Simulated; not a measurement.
## KNbO2: rattling a relaxed structure

It was reached by relaxing an invented guess, and it needn't be the stable form of this composition.

The calculation used DFT PBE, scalar-relativistic, plane waves, PAW. Cutoff 420 eV; k points 18×18×8 on the computed 4-atom cell (Γ-centred); Gaussian smearing, width 0.10 eV; no spin polarisation.

The cell below (4 atoms, space group P-3m1 (No. 164)) is relaxed within its symmetry.

```cif
data_structure
_symmetry_space_group_name_H-M 'P 1'
_symmetry_Int_Tables_number 1
_cell_length_a 3.0261
_cell_length_b 3.0261
_cell_length_c 6.6385
_cell_angle_alpha 90.000
_cell_angle_beta 90.000
_cell_angle_gamma 120.000
_cell_volume 52.65
loop_
_atom_site_label
_atom_site_type_symbol
_atom_site_fract_x
_atom_site_fract_y
_atom_site_fract_z
_atom_site_occupancy
K1 K 0.00000 0.00000 0.50000 1
Nb1 Nb 0.00000 0.00000 0.00000 1
O1 O 0.66667 0.33333 0.80050 1
O2 O 0.33333 0.66667 0.19950 1
```

For the test a repeat of it with 8 atoms (edges 3.03, 3.03, 13.28 Å) was strained at random (σ = 1.5 % a component), the atoms were moved at random (σ = 0.05 Å), and all was relaxed again on a coarse 12×12×2 mesh (in the run’s order of axes) with 0.20 eV smearing, with no symmetry imposed.

Question: What happens?

Answer: It returns, within 1 meV/atom of the unmoved cell on that mesh and with the same symmetry when read at 0.1 Å. So it is stable against the distortions that fit this cell and that this random move excites. Modes that don't fit the cell aren't tested. Another cell of KNbO2 relaxed alike, in P-4m2, lies 44 meV/atom lower, so this cell isn't the stable form at this level.

Wall-clock times, where recorded: PBE single point (8 atoms), 4.4 s; PBE cell relaxation (3 runs, 4 to 8 atoms), 32 s to 3.7 min each. They ran on one thread of Intel Xeon 6975P-C (Granite Rapids). Launch command: `dft run input.yaml --threads 1 --pin off --max-ram 2560MiB --backend cpu --events-out ev --progress --plain --runs-dir out`. The times give a sense of scale, and aren't a controlled comparison. The hosts were shared with other jobs. The program was a development build.
